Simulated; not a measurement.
Several occupations of a bcc lattice at one composition, 10 Al, 10 Nb. Sites, in fractions of the cell -4.888 4.888 -1.629; -4.888 -1.629 4.888; 1.629 4.888 4.888 Å:

| cell | sites |
| --- | --- |
| all | Al (0.00 0.50 0.50), Al (0.60 0.60 0.60), Nb (0.00 0.00 0.00), Nb (0.40 0.40 0.40), Nb (0.50 0.50 0.00) |
| 1 | Al (0.10 0.60 0.10), Al (0.20 0.70 0.70), Al (0.50 0.00 0.50), Al (0.60 0.10 0.10), Al (0.70 0.20 0.70), Al (0.80 0.30 0.30), Al (0.80 0.80 0.80), Al (0.90 0.90 0.40), Nb (0.10 0.10 0.60), Nb (0.20 0.20 0.20), Nb (0.30 0.30 0.80), Nb (0.30 0.80 0.30), Nb (0.40 0.90 0.90), Nb (0.70 0.70 0.20), Nb (0.90 0.40 0.90) |
| 2 | Al (0.10 0.10 0.60), Al (0.20 0.20 0.20), Al (0.30 0.30 0.80), Al (0.30 0.80 0.30), Al (0.40 0.90 0.90), Al (0.60 0.10 0.10), Al (0.70 0.70 0.20), Al (0.90 0.40 0.90), Nb (0.10 0.60 0.10), Nb (0.20 0.70 0.70), Nb (0.50 0.00 0.50), Nb (0.70 0.20 0.70), Nb (0.80 0.30 0.30), Nb (0.80 0.80 0.80), Nb (0.90 0.90 0.40) |
| 3 | Al (0.10 0.10 0.60), Al (0.20 0.70 0.70), Al (0.30 0.80 0.30), Al (0.50 0.00 0.50), Al (0.70 0.20 0.70), Al (0.80 0.30 0.30), Al (0.80 0.80 0.80), Al (0.90 0.90 0.40), Nb (0.10 0.60 0.10), Nb (0.20 0.20 0.20), Nb (0.30 0.30 0.80), Nb (0.40 0.90 0.90), Nb (0.60 0.10 0.10), Nb (0.70 0.70 0.20), Nb (0.90 0.40 0.90) |

Each was relaxed without symmetry on coarser meshes and computed once more. Computed with an electronic-structure code, DFT PBE, scalar-relativistic, plane waves, PAW.

Settings: cutoff 420 eV, Γ-centred mesh 5×5×5 on the computed 20-atom cell, Gaussian smearing of 0.10 eV; no spin polarisation.

Warren–Cowley parameters of the first shell of the sublattice with most elements (negative: unlike neighbours preferred):
```
cell Al-Nb
   1   0.00
   2  -0.25
   3   0.15
```

Forces of up to 0.10 eV/Å remain on the final mesh.

**Question.** Which occupation is lowest in energy, and by how much?

**Answer.** Cell 2.
| cell | E − E(lowest) (meV/atom) | V (Å³/atom) |
| --- | --- | --- |
| 2 | 0.0 | 17.06 |
| 1 | 13.7 | 17.12 |
| 3 | 45.5 | 17.30 |

Cost: 6 runs of about 7.2 core-minutes in all (earlier runs that led there not counted), on AMD EPYC 9R45 (Zen 5) (shared hosts).